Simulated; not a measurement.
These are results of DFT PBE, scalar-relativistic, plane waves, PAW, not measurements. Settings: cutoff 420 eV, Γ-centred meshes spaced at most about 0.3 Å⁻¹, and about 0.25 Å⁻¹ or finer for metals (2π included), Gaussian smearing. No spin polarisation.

Temperature and zero-point effects are left out.

Two relaxed structures of Zr3F2:

1.

```yaml
crystal:
  lattice:
    - [2.77311, 1.60106, 3.21445]
    - [-2.77311, 1.60106, 3.21445]
    - [0.00000, -3.20211, 3.21445]
  atoms:
    - { symbol: Zr, position: [0.50000, 0.14987, 0.85013] }
    - { symbol: Zr, position: [0.85013, 0.50000, 0.14987] }
    - { symbol: Zr, position: [0.14987, 0.85013, 0.50000] }
    - { symbol: F, position: [0.32357, 0.32357, 0.32357] }
    - { symbol: F, position: [0.67643, 0.67643, 0.67643] }
```

2.

```yaml
crystal:
  lattice:
    - [-2.40022, 2.40022, 3.86381]
    - [2.40022, -2.40022, 3.86381]
    - [2.40022, 2.40022, -3.86381]
  atoms:
    - { symbol: Zr, position: [0.75000, 0.25000, 0.50000] }
    - { symbol: Zr, position: [0.25000, 0.75000, 0.50000] }
    - { symbol: Zr, position: [0.50000, 0.50000, 0.00000] }
    - { symbol: F, position: [0.21229, 0.21229, 0.00000] }
    - { symbol: F, position: [0.78771, 0.78771, 0.00000] }
```

Question: Which would you expect to be lower, and how large is the difference?

Answer: Cell 1 is lower, by 99 meV/atom. Cell 1 has space group R32 (No. 155), 17.1 Å³/atom and no gap on its mesh; cell 2 has space group I4/mmm (No. 139), 17.8 Å³/atom and no gap. Counting F atoms around Zr (those within 1.25 times the shortest such distance or 1.15 times the sum of covalent radii; a plus sign parts nearer from farther groups; a slash parts the counts of unlike sites), cell 1 has Zr 2+2 and cell 2 has Zr 2/4. The denser one is the lower, and pressure would at first widen the difference. In cell 1, Zr is surrounded by 2 F at 2.35 Å, 2 F at 2.58 Å and 8 Zr at 3.12–3.36 Å; F is surrounded by 3 Zr at 2.35 Å and 3 Zr at 2.58 Å. In cell 2, Zr on a site of symmetry -4m2 has 4 F at 2.42 Å and 4 Zr at 3.08 Å; around Zr on a site of symmetry 4/mmm lie 2 F at 2.22 Å and 8 Zr at 3.08 Å; around F lie 1 Zr at 2.22 Å and 4 Zr at 2.42 Å. Both come from invented guesses. The lowest form computed isn't among them: it has space group R-3c (No. 167), 17.9 Å³/atom and lies 268 meV/atom below the best shown.

Cells relaxed within their symmetry can be saddle points. Some structure types and database cells were kept out of the candidates from the start, so a known form may be missing.
